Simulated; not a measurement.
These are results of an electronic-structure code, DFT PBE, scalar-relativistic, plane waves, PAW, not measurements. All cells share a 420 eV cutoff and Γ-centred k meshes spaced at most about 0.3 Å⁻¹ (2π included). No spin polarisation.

All energies are static (0 K, no zero-point motion).

Question: Order these relaxed structures of YSF by energy, lowest first, with the energy over the lowest of them.
1.

```cif
data_structure
_symmetry_space_group_name_H-M 'P6_3/mmc'
_symmetry_Int_Tables_number 194
_cell_length_a 4.0651
_cell_length_b 4.0651
_cell_length_c 16.8030
_cell_angle_alpha 90.000
_cell_angle_beta 90.000
_cell_angle_gamma 120.000
_cell_volume 240.47
loop_
_atom_site_label
_atom_site_type_symbol
_atom_site_symmetry_multiplicity
_atom_site_Wyckoff_symbol
_atom_site_fract_x
_atom_site_fract_y
_atom_site_fract_z
_atom_site_occupancy
Y1 Y 2 a 0.00000 0.00000 0.00000 1
Y2 Y 2 c 0.33333 0.66667 0.25000 1
S1 S 4 f 0.33333 0.66667 0.08558 1
F1 F 2 b 0.00000 0.00000 0.25000 1
F2 F 2 d 0.33333 0.66667 0.75000 1
```

2.

```cif
data_structure
_symmetry_space_group_name_H-M 'I4/mmm'
_symmetry_Int_Tables_number 139
_cell_length_a 3.7301
_cell_length_b 3.7301
_cell_length_c 14.2472
_cell_angle_alpha 90.000
_cell_angle_beta 90.000
_cell_angle_gamma 90.000
_cell_volume 198.23
loop_
_atom_site_label
_atom_site_type_symbol
_atom_site_symmetry_multiplicity
_atom_site_Wyckoff_symbol
_atom_site_fract_x
_atom_site_fract_y
_atom_site_fract_z
_atom_site_occupancy
Y1 Y 4 e 0.50000 0.50000 0.11859 1
S1 S 4 e 0.00000 0.00000 0.18088 1
F1 F 4 c 0.00000 0.50000 0.00000 1
```

3.

```cif
data_structure
_symmetry_space_group_name_H-M 'P4/mmm'
_symmetry_Int_Tables_number 123
_cell_length_a 3.8896
_cell_length_b 3.8896
_cell_length_c 4.3606
_cell_angle_alpha 90.000
_cell_angle_beta 90.000
_cell_angle_gamma 90.000
_cell_volume 65.97
loop_
_atom_site_label
_atom_site_type_symbol
_atom_site_symmetry_multiplicity
_atom_site_Wyckoff_symbol
_atom_site_fract_x
_atom_site_fract_y
_atom_site_fract_z
_atom_site_occupancy
Y1 Y 1 c 0.50000 0.50000 0.00000 1
S1 S 1 a 0.00000 0.00000 0.00000 1
F1 F 1 d 0.50000 0.50000 0.50000 1
```

4.

```cif
data_structure
_symmetry_space_group_name_H-M 'P4/nmm:1'
_symmetry_Int_Tables_number 129
_cell_length_a 3.7886
_cell_length_b 3.7886
_cell_length_c 6.8681
_cell_angle_alpha 90.000
_cell_angle_beta 90.000
_cell_angle_gamma 90.000
_cell_volume 98.58
loop_
_atom_site_label
_atom_site_type_symbol
_atom_site_symmetry_multiplicity
_atom_site_Wyckoff_symbol
_atom_site_fract_x
_atom_site_fract_y
_atom_site_fract_z
_atom_site_occupancy
Y1 Y 2 c 0.00000 0.50000 0.77145 1
S1 S 2 c 0.00000 0.50000 0.35656 1
F1 F 2 a 0.00000 0.00000 0.00000 1
```

Answer: 4 (0 meV/atom), 1 (23 meV/atom), 3 (71 meV/atom), 2 (119 meV/atom). Forms: cell 4 P4/nmm; cell 1 P6_3/mmc; cell 3 P4/mmm; cell 2 I4/mmm. Counting F or S atoms around Y (for each partner element, those within 1.25 times its shortest distance or 1.15 times the sum of covalent radii, where it is the nearest in units of that sum or under 1.3; a slash parts the counts of unlike sites): cell 4 has Y 9; cell 1 has Y 6/8; cell 3 has Y 6; cell 2 has Y 9. Origin: cell 1, reached from a cell as deposited in COD, among other starts; cell 2 and cell 3, invented; cell 4, reached from a Materials Project cell, among other starts.

Cells relaxed within their symmetry can be saddle points. Some candidate types were left out of the draw beforehand, so a known form may be missing.
